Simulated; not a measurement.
# Is this Ti2SiN3 structure a true minimum?

The structure comes from a generated guess, relaxed at this level; another structure or a mixture of phases may lie lower.

These are results of DFT PBE, scalar-relativistic, plane waves, PAW, not measurements. Settings: cutoff 420 eV, Γ-centred mesh 12×12×6 on the computed 6-atom cell, Gaussian smearing of 0.10 eV; no spin polarisation.

The cell below (6 atoms, space group P-3m1 (No. 164)) is relaxed within its symmetry.

```
Ti Si N
1.0
     2.89680    0.00000    0.00000
    -1.44840    2.50870    0.00000
     0.00000    0.00000    7.50757
Ti Si N
2 1 3
Cartesian
  0.0000 1.6725 4.9067
  1.4484 0.8362 2.6008
  0.0000 0.0000 0.0000
  0.0000 0.0000 3.7538
  0.0000 1.6725 1.0179
  1.4484 0.8362 6.4897
```

For the test a repeat of it with 12 atoms (edges 2.90, 2.90, 15.02 Å) was strained at random (σ = 1.5 % a component), the atoms were moved at random (σ = 0.05 Å), and all was relaxed again on a coarse 12×12×2 mesh (in the run’s order of axes) with 0.20 eV smearing, with no symmetry imposed.

Problem. What happens?

Solution. It returns, within 1 meV/atom of the unmoved cell on that mesh and with the same symmetry when read at 0.1 Å. No instability shows in this cell; modes of other wave vectors, which need another repeat, aren't tested.

Wall times, where recorded: PBE single point (12 atoms), 8.5 s; PBE cell relaxation (2 runs, 6 to 12 atoms), 29 s to 6.7 min each. They ran on one thread of Intel Xeon Platinum 8488C (Sapphire Rapids). This isn't a like-for-like benchmark. The hosts were shared with other jobs. The program was a development build.
